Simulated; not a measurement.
# Li2S (element-swapped structure): how the settings move a single-point run

How sensitive is a single-point run of Li2S (element-swapped structure) to its settings? A reference run comes first, then three runs with altered input.

Method: reference: DFT PBE, plane waves, PAW, scalar-relativistic, no spin polarisation.

1 further run of the same task is left out (it didn't finish).

## Step 1: The starting structure

Symmetry: Fm-3m, No. 225, cubic system. Conventional cell: a = 5.838 Å, b = 5.838 Å, c = 5.838 Å, α = 90.00°, β = 90.00°, γ = 90.00°. Li (site symmetry -43m) has 4 S at 2.53 Å as nearest neighbours. S (site symmetry m-3m) is surrounded by 8 Li at 2.53 Å.

Coordinates:

```
Li S
1.0
     0.00000    2.91917    2.91917
     2.91917    0.00000    2.91917
     2.91917    2.91917    0.00000
Li S
2 1
Direct
  0.25000 0.25000 0.25000
  0.75000 0.75000 0.75000
  0.00000 0.00000 0.00000
```

## Step 2: Reference

Contents of input.yaml:

```yaml
crystal:
  lattice:
    - [0.0, 2.919171, 2.919171]
    - [2.919171, 0.0, 2.919171]
    - [2.919171, 2.919171, 0.0]
  atoms:
    - { symbol: Li, position: [0.25, 0.25, 0.25] }
    - { symbol: Li, position: [0.75, 0.75, 0.75] }
    - { symbol: S, position: [0.0, 0.0, 0.0] }
  symmetry: { tolerance: 0.0003 }
kpoints:
  mp_grid: { grid: [5, 5, 5], shift: [0, 0, 0] }
magnetization:
  spin_polarized: false
scf:
  occupations: { method: fermi_dirac }
hamiltonian:
  pseudopotentials: { kind: paw }
  xc: pbe
basis:
  ecutwfc: 420
output:
  forces: true
  stress: true
  eigenvalues: true
```

Run with:

```sh
> dft run input.yaml --threads 1 --pin off --max-ram 2560MiB --backend cpu --events-out ev --progress --plain --runs-dir out
```

Standard output, shortened:

```text
Warning: RAYON_NUM_THREADS=1 ignored (pool sized by the plan → 1); use --threads N
[...]
Pseudopotentials: kind: paw
Pseudopotential: Li, paw, valence charge 3, recommended cutoff 420 eV (normal), Li.paw
Pseudopotential: S, paw, valence charge 6, recommended cutoff 420 eV (normal), S.paw
Functional definition: PBE
[...]
Crystal: 3 atoms, lattice volume = 49.752 Å³
Basis set: ecut = 420 eV, 941 PW (Γ), exchange–correlation on 60×60×60 points (8 copies of the dense FFT grid, shifted against one another)
Bands: 10, of which v1, the nominal top of the filled ones, is band 6 counted from 1 (5 counted from 0)
Symmetry: 48 space group operations
Space group: Fm-3m (ITA 225), of the structure as read, at distance tolerance 1.1e-3 Å
k-points: 10 of 125
[...]
SCF iter   1: F=—  HF=-1315.478278 eV  |F-HF|=—  |Δ(HF+E_count)|=         —  Δρ=3.77e-4  dr2=8.68e-5  ethr=1.77e-3  ⟨swp⟩=5.0  Hψ=608  notcnv=0
[...]
SCF iter   6: F=-1315.478330 eV  HF=-1315.478330 eV  |F-HF|=5.94e-8  |Δ(HF+E_count)|=   2.15e-7  Δρ=1.01e-5  dr2=7.88e-8  ethr=8.33e-10  ⟨swp⟩=2.3  Hψ=344  notcnv=0
[...]
SCF converged after 6 iterations
Free energy (F): -1315.478330 eV
[...]
E sigma→0 (E₀):  -1315.478330 eV
Fermi energy:    3.700595 eV
[...]
--- Forces (eV/Å), atoms counted from 1 ---
  atom   1  Li     0.00000000     0.00000000     0.00000000
  atom   2  Li     0.00000000     0.00000000     0.00000000
  atom   3  S     -0.00000000     0.00000000    -0.00000000
[...]
--- Stress (GPa, compression-positive) ---
       -2.447551      -0.000000      -0.000000
       -0.000000      -2.447551       0.000000
       -0.000000      -0.000000      -2.447551
  P = ⅓ Tr σ = -2.4476 GPa (-24.476 kbar)
--- Band table (eV; the first three rows and the last of 10) ---
  k-point 0: bands = ["-42.4593", "-42.4274", "-8.9879", "1.8521", "1.8521", "1.8521", "5.7581", "8.0287", "8.0287", "8.0287"]
[...]
```

It took 0.37 s on 1 thread of Intel Xeon 6975P-C (Granite Rapids), shared host; peak memory 0.33 GiB.

## Step 3: Changing settings: occupations.method methfessel_paxton, occupations.width 0.01, xc pbesol

Changes to input.yaml since step 2:

```diff
@@ -15,6 +15,6 @@
 scf:
-  occupations: { method: fermi_dirac }
+  occupations: { method: methfessel_paxton, width: 0.01 }
 hamiltonian:
   pseudopotentials: { kind: paw }
-  xc: pbe
+  xc: pbesol
 basis:
```

Run with:

```sh
> dft run input.yaml --threads 1 --pin off --max-ram 2560MiB --backend cpu --events-out ev --progress --plain --runs-dir out
```

Standard output:

```text
Warning: RAYON_NUM_THREADS=1 ignored (pool sized by the plan → 1); use --threads N
Engine: dft, x86_64-unknown-linux-gnu
[... 3 set-up lines as earlier in the session ...]
Functional definition: PBEsol
  exchange = pbesol_x
  correlation = pbesol_c
Crystal: 3 atoms, lattice volume = 49.752 Å³
Basis set: ecut = 420 eV, 941 PW (Γ), exchange–correlation on 60×60×60 points (8 copies of the dense FFT grid, shifted against one another)
Bands: 10, of which v1, the nominal top of the filled ones, is band 6 counted from 1 (5 counted from 0)
[... 2 set-up lines as earlier in the session ...]
k-points: 10 of 125
Non-local potential: Li, projectors of the file, l = 0: 3, l = 1: 2, l = 2: 1
Non-local potential: S, projectors of the file, l = 0: 2, l = 1: 2, l = 2: 2
PAW form: soft (Blöchl's): semilocal exchange-correlation on the pseudo side does not see the compensation charge
PAW frozen core: S, regenerated for the run's functional, and the local potential with it (the file was generated under x = pbe(κ = 0.804, μ = 0.2195149727645171), c = pbe(β = 0.06672455060314922))
PAW one-centre angular grid: Li, 110 points (default); XC on 64 Gauss nodes
PAW one-centre angular grid: S, 110 points (default); XC on 64 Gauss nodes
Initial density: superposition of atomic densities (neutral atoms: chi_scale 0, normalization atom), corrected by the library's trained network
Initial wavefunctions: pseudopotential atomic-orbital guess
Functional: x = pbesol(κ = 0.804, μ = 0.12345679012345678), c = pbesol(β = 0.046)
SCF iter   1: F=—  HF=-1294.912321 eV  |F-HF|=—  |Δ(HF+E_count)|=         —  Δρ=2.91e-3  dr2=6.53e-3  ethr=1.77e-3  ⟨swp⟩=5.3  Hψ=619  notcnv=0
preconditioner: auto → none  [insulator: Δε(μ)=3.470 eV  Ē_g=10.469 eV  σ=0.010 eV  W_gap=1.00  n_scr=14 (ndim 8)  ℏωp=14.9 eV  f_vac=0.005  D(μ)=0.00/eV (n_scr^D=0)  ε∞_Penn≈3.0]
SCF iter   2: F=—  HF=-1294.909017 eV  |F-HF|=—  |Δ(HF+E_count)|=   3.30e-3  S|Δr|=    0.00e0  Δρ=9.38e-4  dr2=2.17e-4  ethr=5.44e-5  ⟨swp⟩=2.6  Hψ=254  notcnv=0
SCF iter   3: F=—  HF=-1294.908825 eV  |F-HF|=—  |Δ(HF+E_count)|=   1.92e-4  S|Δr|=    0.00e0  Δρ=2.95e-4  dr2=4.25e-5  ethr=1.81e-6  ⟨swp⟩=2.0  Hψ=190  notcnv=0
SCF iter   4: F=—  HF=-1294.908826 eV  |F-HF|=—  |Δ(HF+E_count)|=   1.28e-6  S|Δr|=    0.00e0  Δρ=4.99e-5  dr2=7.74e-7  ethr=3.54e-7  ⟨swp⟩=2.4  Hψ=155  notcnv=0
SCF iter   5: F=—  HF=-1294.908827 eV  |F-HF|=—  |Δ(HF+E_count)|=   3.56e-7  S|Δr|=    0.00e0  Δρ=1.14e-5  dr2=1.12e-7  ethr=8.33e-10  ⟨swp⟩=5.1  Hψ=467  notcnv=0
SCF iter   6: F=-1294.908827 eV  HF=-1294.908827 eV  |F-HF|=2.86e-10  |Δ(HF+E_count)|=   3.69e-8  S|Δr|=    0.00e0  Δρ=9.80e-7  dr2=6.89e-10  ethr=8.33e-10  ⟨swp⟩=4.0  Hψ=279  notcnv=0
SCF 1 converged in 6 iterations: F = -1294.908827 eV  dr2 = 6.89e-10
SCF converged after 6 iterations
Stability not checked: this state was not tested for a lower state beside it, because cold or Methfessel-Paxton smearing, or corrected tetrahedra, fill the levels in a way that the test cannot read (fill_not_monotonic; see scf.lower_state_search)
Free energy (F): -1294.908827 eV
Harris-Foulkes:  -1294.908827 eV  (|F-HF|=2.86e-10)
Internal energy: -1294.908827 eV  (E = F + TS)
E sigma→0 (E₀):  -1294.908827 eV
Fermi energy:    3.557763 eV
Step filling:    the computed levels leave a gap of 3.5242 eV = 352.4 smearing widths at the electron count; against every level under it full and every level over it empty, smearing changes F+E_penalty+E_count by +0.00e0 meV and its σ→0 estimate by +0.00e0 meV
--- Per-component energies (eV) ---
  E_band       = -181.585537
  E_kinetic    = 150.722877
  E_local      = -381.039108  (includes V_loc(G=0)·N_el)
  E_nonlocal   = -37.960467
  E_hartree    = 115.472239
  E_xc         = -118.010707
  E_vxc        = -115.794950  (∫ρ·V_xc dr)
  E_paw        = -623.444329  (= ΣΔE_a)
  E_vpaw       = -28.458710  (= ΣTr[D̂ρ^β])
  E_aug_tail   = 0.000046  (compensation charges beyond the density's cutoff)
  E_ewald      = -400.711326
  E_core_change = 0.061949  (= ΣΔE_core)
  E_smearing   = -0.000000  (= −TS)
  E_closure    = 0.000000  (closes the sum)
  Σ components = -1294.908827   (vs F -1294.908827, Δ=0.00e0)
--- Forces (eV/Å), atoms counted from 1 ---
  atom   1  Li    -0.00000000    -0.00000000     0.00000000
  atom   2  Li     0.00000000     0.00000000    -0.00000000
  atom   3  S     -0.00000000     0.00000000    -0.00000000
  max |Σ_I F_I| component: 4.63e-18 eV/Å
--- Stress (GPa, compression-positive) ---
       -3.340569      -0.000000      -0.000000
        0.000000      -3.340569      -0.000000
       -0.000000      -0.000000      -3.340569
  P = ⅓ Tr σ = -3.3406 GPa (-33.406 kbar)
--- Band table (eV; the first three rows and the last of 10) ---
  k-point 0: bands = ["-41.8692", "-41.8351", "-9.0383", "1.7957", "1.7957", "1.7957", "5.5407", "7.8909", "7.8909", "7.8909"]
  k-point 1: bands = ["-41.8657", "-41.8382", "-8.9164", "0.6127", "1.6156", "1.6156", "6.4186", "8.3301", "8.3301", "8.5756"]
  k-point 2: bands = ["-41.8569", "-41.8464", "-8.6969", "-0.7069", "1.3699", "1.3699", "7.3080", "8.2897", "8.2897", "9.5398"]
  k-point 9: bands = ["-41.8542", "-41.8486", "-8.5685", "-0.2545", "0.2870", "0.6294", "6.8882", "8.6823", "9.6525", "11.4183"]
```

Run time: 0.38 s. Hardware: 1 thread of Intel Xeon 6975P-C (Granite Rapids), shared host; peak memory 0.33 GiB.

After a change of functional the difference of the totals has no physical meaning; the pressure goes from -2.4 to -3.3 GPa and the gap on the mesh goes from 3.69 to 3.52 eV. The smearing changed too.

## Step 4: Changing settings: symmetry.detect false, tolerance left out

Changes to input.yaml since step 2:

```diff
@@ -9,3 +9,3 @@
     - { symbol: S, position: [0.0, 0.0, 0.0] }
-  symmetry: { tolerance: 0.0003 }
+  symmetry: { detect: false }
 kpoints:
@@ -25 +25,5 @@
   eigenvalues: true
+  write_density: true
+  write_potential: true
+  elf: true
+  volumetric_format: npy
```

Run with:

```sh
> dft run input.yaml --threads 1 --pin off --max-ram 2560MiB --backend cpu --events-out ev --progress --plain --runs-dir out
```

Standard output, shortened:

```text
Warning: RAYON_NUM_THREADS=1 ignored (pool sized by the plan → 1); use --threads N
[...]
[... 4 set-up lines as earlier in the session ...]
[...]
Crystal: 3 atoms, lattice volume = 49.752 Å³
Basis set: ecut = 420 eV, 941 PW (Γ), exchange–correlation on 60×60×60 points (8 copies of the dense FFT grid, shifted against one another)
Bands: 10, of which v1, the nominal top of the filled ones, is band 6 counted from 1 (5 counted from 0)
Symmetry: 1 space group operations
k-points: 63 of 125 (time reversal used)
[...]
SCF iter   1: F=—  HF=-1315.478267 eV  |F-HF|=—  |Δ(HF+E_count)|=         —  Δρ=3.79e-4  dr2=9.02e-5  ethr=1.77e-3  ⟨swp⟩=5.0  Hψ=3840  notcnv=0
[...]
SCF iter   6: F=-1315.478330 eV  HF=-1315.478330 eV  |F-HF|=6.23e-8  |Δ(HF+E_count)|=   2.43e-7  Δρ=9.98e-6  dr2=8.19e-8  ethr=8.33e-10  ⟨swp⟩=5.6  Hψ=3236  notcnv=0
[...]
SCF converged after 6 iterations
Free energy (F): -1315.478330 eV
[...]
E sigma→0 (E₀):  -1315.478330 eV
Fermi energy:    3.700585 eV
[...]
--- Forces (eV/Å), atoms counted from 1 ---
  atom   1  Li     0.00000112    -0.00000080     0.00000010
  atom   2  Li     0.00000163    -0.00000182    -0.00000008
  atom   3  S     -0.00000093     0.00000089    -0.00000003
[...]
--- Stress (GPa, compression-positive) ---
       -2.447551       0.000001       0.000004
        0.000001      -2.447551      -0.000002
        0.000004      -0.000002      -2.447551
  P = ⅓ Tr σ = -2.4476 GPa (-24.476 kbar)
--- Band table (eV; the first three rows and the last of 63) ---
  k-point 0: bands = ["-42.4593", "-42.4274", "-8.9880", "1.8521", "1.8521", "1.8521", "5.7581", "8.0287", "8.0287", "8.0287"]
[...]
```

It took 1.9 s on 1 thread of Intel Xeon 6975P-C (Granite Rapids), shared host; peak memory 0.4 GiB.

Energy and cycle count are those of the reference, so the change (use of symmetry) left the result and the number of cycles as they were.

## Step 5: Changed: n_extra_bands 16, accuracy medium

Changes to input.yaml since step 2:

```diff
@@ -16,2 +16,3 @@
   occupations: { method: fermi_dirac }
+  n_extra_bands: 16
 hamiltonian:
@@ -25 +26,2 @@
   eigenvalues: true
+accuracy: medium
```

Run with:

```sh
> dft run input.yaml --threads 1 --pin off --max-ram 2560MiB --backend cpu --events-out ev --progress --plain --runs-dir out
```

Standard output, shortened:

```text
Warning: RAYON_NUM_THREADS=1 ignored (pool sized by the plan → 1); use --threads N
scf.n_extra_bands = 16 over 6 filled bands (N_el = 12.0): the run solves 22 bands
[...]
[... 4 set-up lines as earlier in the session ...]
[...]
Crystal: 3 atoms, lattice volume = 49.752 Å³
Basis set: ecut = 420 eV, 941 PW (Γ), exchange–correlation on 60×60×60 points (8 copies of the dense FFT grid, shifted against one another)
Bands: 22, of which v1, the nominal top of the filled ones, is band 6 counted from 1 (5 counted from 0)
[... 2 set-up lines as earlier in the session ...]
k-points: 10 of 125
[...]
SCF iter   1: F=—  HF=-1315.478205 eV  |F-HF|=—  |Δ(HF+E_count)|=         —  Δρ=3.50e-4  dr2=7.14e-5  ethr=1.77e-3  ⟨swp⟩=5.2  Hψ=1101  notcnv=0  defer=25
[...]
SCF iter   7: F=-1315.478330 eV  HF=-1315.478330 eV  |F-HF|=2.40e-9  |Δ(HF+E_count)|=   2.90e-7  Δρ=2.00e-6  dr2=3.08e-9  ethr=8.33e-10  ⟨swp⟩=7.3  Hψ=1075  notcnv=0
[...]
SCF converged after 7 iterations
Free energy (F): -1315.478330 eV
[...]
E sigma→0 (E₀):  -1315.478330 eV
Fermi energy:    3.700727 eV
[...]
--- Forces (eV/Å), atoms counted from 1 ---
  atom   1  Li    -0.00000000    -0.00000000    -0.00000000
  atom   2  Li    -0.00000000    -0.00000000    -0.00000000
  atom   3  S     -0.00000000     0.00000000     0.00000000
[...]
--- Stress (GPa, compression-positive) ---
       -2.447425      -0.000000       0.000000
        0.000000      -2.447425       0.000000
        0.000000       0.000000      -2.447425
  P = ⅓ Tr σ = -2.4474 GPa (-24.474 kbar)
--- Band table (eV; the first three rows and the last of 10) ---
[... band rows left out ...]
[...]
```

Wall time 0.46 s (1 thread of Intel Xeon 6975P-C (Granite Rapids), shared host); peak memory 0.34 GiB.

Changing the band count and accuracy level leaves the energy as it was (0.0 meV/atom).

## Step 6: Side by side

| run | ending | energy change | pressure (GPa) | gap (eV) | force (eV/Å) | cycles | time |
| --- | --- | --- | --- | --- | --- | --- | --- |
| reference | converged | 0 | -2.4 | 3.69 | 0.00 | 6 | 0.37 s |
| 1: occupations.method methfessel_paxton, occupations.width 0.01, xc pbesol | converged | not comparable | -3.3 | 3.52 | 0.00 | 6 | 0.38 s |
| 2: symmetry.detect false, tolerance left out | converged | 0.0 meV/atom | -2.4 | 3.69 | 0.00 | 6 | 1.9 s |
| 3: n_extra_bands 16, accuracy medium | converged | 0.0 meV/atom | -2.4 | 3.69 | 0.00 | 7 | 0.46 s |

Times don't compare one to one where runs were asked for different outputs or read a saved state (see the inputs); cycles may leave out searches for a lower state.

Residual by cycle in the longest SCF loop of each run; runs are numbered as in the table. The quantity is the density residual dr2, in eV.

| cycle | reference | run 1 | run 2 | run 3 |
| --- | --- | --- | --- | --- |
| 1 | 8.7e-5 | 0.00653 | 9.0e-5 | 7.1e-5 |
| 2 | 9.6e-5 | 2.2e-4 | 1.0e-4 | 7.5e-5 |
| 3 | 1.6e-5 | 4.3e-5 | 1.7e-5 | 1.3e-5 |
| 4 | 3.5e-6 | 7.7e-7 | 4.1e-6 | 1.2e-6 |
| 5 | 7.7e-7 | 1.1e-7 | 8.5e-7 | 2.5e-6 |
| 6 | 7.9e-8 | 6.9e-10 | 8.2e-8 | 9.4e-7 |
| 7 | - | - | - | 3.1e-9 |

**Reading.** Of the converged runs whose energies compare with the reference's, none moves it noticeably. The pressure spans -3.3 to -2.4 GPa over the reference and the converged variants. The gap spans 3.52 to 3.69 eV over the reference and the converged variants.

The reference is no final answer either: the structure is made up and not relaxed.

These are semilocal Kohn-Sham gaps, which aren't the measured quantity. Such gaps usually fall short of the measured ones.
